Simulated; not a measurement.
A generator proposed this cell of K2F3.

This is a two-dimensional sheet: the third axis spans vacuum and isn't periodic.

```
CELL_PARAMETERS angstrom
5.89924 0.00000 0.00000
-2.94962 5.10889 0.00000
0.00000 0.00000 18.00000
ATOMIC_POSITIONS crystal
K 0.33333 0.66667 0.60248
K 0.66667 0.33333 0.39752
F 0.50000 0.50000 0.50000
F 0.50000 0.00000 0.50000
F 0.00000 0.50000 0.50000
```

All numbers below come from an electronic-structure code, DFT PBE, scalar-relativistic, plane waves, PAW. Cutoff 420 eV; k points 3×3×1 on the computed 5-atom cell (Γ-centred); Gaussian smearing, width 0.10 eV; collinear spin from starting moments 0.0 0.0 1.0 1.0 1.0 μB.

Energies over the elements count from the elements' standard structures at the same level (F₂ as a molecule), with no fitted energy shifts.

Q: How far from equilibrium is it?

A: The largest force is 1.12 eV/Å, and the energy is −1.66 eV/atom against the elements. The shortest distance is 2.51 Å.

Q: How much does it gain on relaxing, and where does it end?

A: Relaxing gains about 0.23 eV/atom (the start's value is from the coarse mesh, so the gain is rough) in 32 ionic steps and ends at −1.89 eV/atom on the finer mesh. The symmetry goes from p-3m1 (No. 72) to p6/mmm (No. 80). The area per atom grows by 116.7 %, from 6.0 to 13.1 Å². The shortest distance stays 2.51 Å (K–F). In-plane cell: a = 8.683 Å, b = 8.683 Å, γ = 120.0°, thickness 0.00 Å between the outermost nuclei. K at height 0.00 Å has 3 F at 2.51 Å; F at height 0.00 Å has 2 K at 2.51 Å.

The last run used collinear spin, a 6×6×1 mesh for its 5-atom cell and Gaussian smearing of 0.10 eV. The magnetic state reached may not be the lowest. The relaxation can't lower the symmetry of the start. A structure relaxed within its symmetry needn't be a true minimum.

Wall time of the runs with 5 atoms in the input, where recorded: PBE single point, 19 s; PBE cell relaxation (2 runs), 8.5 to 11 min each. They ran on one thread of Arm Neoverse V2. Launch command: `dft run input.yaml --threads 1 --pin off --max-ram 2048MiB --backend cpu --events-out ev --progress --plain --runs-dir out`. Each time covers all that its run computed. The hosts were shared, and the program was a development build.
